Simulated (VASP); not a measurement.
# PbSe: work function with LDA

Slab: PbSe, a slab with vacuum.

```xyz
12
Lattice="4.2760 0.0000 0.0000 0.0000 4.2760 0.0000 0.0000 0.0000 29.1180" Properties=species:S:1:pos:R:3 pbc="T T T"
Pb    0.0000    0.0000    7.1194
Pb    2.1380    2.1380    9.9379
Pb    0.0000    0.0000   13.0927
Pb    2.1380    2.1380   16.0253
Pb    4.2760    0.0000   19.1800
Pb    2.1380    2.1380   21.9985
Se    2.1380    2.1380    7.0542
Se    0.0000    0.0000    9.9724
Se    2.1380    2.1380   13.0747
Se    0.0000    0.0000   16.0432
Se    2.1380    2.1380   19.1455
Se    0.0000    4.2760   22.0638
```

The cell was built by a generator and needn't be a form met in nature.

```
Program                : VASP 6.6.1
Task                   : work function
Functional             : LDA
Potentials or basis    : VASP PAW LDA potentials, release 64 (Pb_d, Se)
Cutoff                 : 520 eV
k mesh                 : 6 × 6 × 1
Occupations            : gaussian, width 0.03 eV
Spin                   : no spin polarisation
Dipole correction      : yes
Further INCAR settings : ALGO = Normal; EDIFF = 1e-06
```

* Largest force: 0.006 eV/Å
* Band gap on the k mesh: 0.74 eV, direct
* Ionisation potential of the upper face: 4.71 eV

Forces on the atoms (eV/Å):
```
Pb   0.000  0.000  0.005
Pb   0.000  0.000  0.005
Pb   0.000  0.000 -0.002
Pb   0.000  0.000  0.002
Pb   0.000  0.000 -0.005
Pb   0.000  0.000 -0.005
Se   0.000  0.000  0.006
Se   0.000  0.000 -0.005
Se   0.000  0.000  0.000
Se   0.000  0.000  0.000
Se   0.000  0.000  0.005
Se   0.000  0.000 -0.006
```

Levels at points of the mesh, in eV from the valence-band top:
```csv
k point,band 56,band 57,band 58,band 59,band 60,band 61,band 62,band 63,band 64,band 65
"(0.00, 0.00, 0.00)",-1.77,-1.77,-1.44,-0.88,-0.83,1.93,2.24,3.53,3.53,3.82
"(0.50, 0.00, 0.00)",-0.47,-0.21,-0.21,0.00,0.00,0.74,0.74,1.14,1.14,1.47
"(0.50, 0.50, 0.00)",-2.83,-1.96,-1.96,-0.90,-0.90,2.41,2.41,3.79,3.79,3.93
```

Run time: 2.7 min on 4 MPI ranks on Intel(R) Xeon(R) Platinum 8488C (Sapphire Rapids), with other jobs on the host, peak memory 0.55 GiB a rank.

Caveat: spin-orbit coupling is left out, which as a rule narrows the gap of such compounds by several tenths of an eV.
